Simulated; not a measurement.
Clean, relaxed (110) surface of LaSb, space group Fm-3m (No. 225) (top face towards +c; held atoms: 1, 2, 3, 4):

```
CELL_PARAMETERS angstrom
4.63225 0.00000 0.00000
0.00000 6.55099 0.00000
0.00000 0.00000 23.94838
ATOMIC_POSITIONS crystal
La 0.50000 0.00000 0.35493
Sb 0.50000 0.50000 0.35493
La 0.00000 0.50000 0.45164
Sb 0.00000 0.00000 0.45164
La 0.50000 0.00000 0.55337
Sb 0.50000 0.50000 0.55130
La 0.00000 0.50000 0.63946
Sb 0.00000 0.00000 0.64710
```

All numbers below come from an electronic-structure code, DFT PBE, scalar-relativistic, plane waves, PAW. Plane waves to 420 eV, a k mesh through Γ of 6×5×1 on the computed 8-atom cell and Gaussian smearing (0.10 eV); no spin polarisation. The cell repeats along c with a dipole correction in the vacuum.

Li (atom) is adsorbed on the top face, one adsorbate per 30.3 Å², and relaxed from 3 starting sites (fractions of a and b). The adsorption energy is E(slab + adsorbate) − E(slab) − E(free adsorbate, spin-polarised where open-shell). Heights count from the highest slab atom after relaxation. Δφ is the top face's. Δp counts per cell along +c. Bonded neighbours lie within 1.25 times the sum of covalent radii. With the adsorbate the cell is lengthened along c to keep the vacuum.

| start | ends at | E_ads (eV) | height (Å) | shortest contact | Δφ (eV) | Δp (e·Å) |
| --- | --- | --- | --- | --- | --- | --- |
| top (Sb) at (0.00, 0.00) | (0.00, 0.00), 1 bonded neighbour | -1.31 | 2.58 | Li–Sb 2.58 Å | -0.78 | +0.109 |
| hollow (La-Sb) at (0.50, 0.75) | (0.50, 0.00), 3 bonded neighbours | -2.27 | 1.20 | Li–Sb 2.61 Å | -1.09 | +0.169 |
| bridge (La-Sb) at (0.00, 0.75) | (0.00, 0.93), 2 bonded neighbours | -1.31 | 2.55 | Li–Sb 2.59 Å | -0.78 | +0.110 |

The lowest end comes from the hollow (La-Sb) at (0.50, 0.75) start.

Each end is the local minimum or symmetric point that its start leads to. On a slab this thin, differences under about 0.1 eV aren't settled.

The slab is thin: the adsorbate also shifts the bottom face's work function by over 0.1 eV.

The adsorbed runs have no spin polarisation, so weakly bound open-shell ends lie too high.

Spin-orbit coupling is left out, which matters for the bands of heavy elements. The rocksalt structure is a prototype's; whether LaSb takes it wasn't checked.

For the lowest end the change of work function follows from the dipole (Helmholtz): Δφ = −(e/ε0)·Δp/A = −180.95 V·Å × (+0.169 e·Å) / 30.3 Å² = -1.01 eV, against -1.09 eV computed; strictly the dipole sets the difference between the two faces. The added dipole points out of the slab (positive end outward), which lowers the work function.

Wall time of the runs, where recorded: PBE cell relaxation (2 atoms), 8.1 s; PBE relaxation (4 runs, 8 to 9 atoms), 90 s to 5.2 min each. They ran on 4 threads of Arm Neoverse V1. Launch command: `dft run input.yaml --threads 4 --pin off --max-ram 10240MiB --backend cpu --events-out ev --progress --plain --runs-dir out`. Each time covers all that its run computed. The hosts were shared, and the program was a development build.
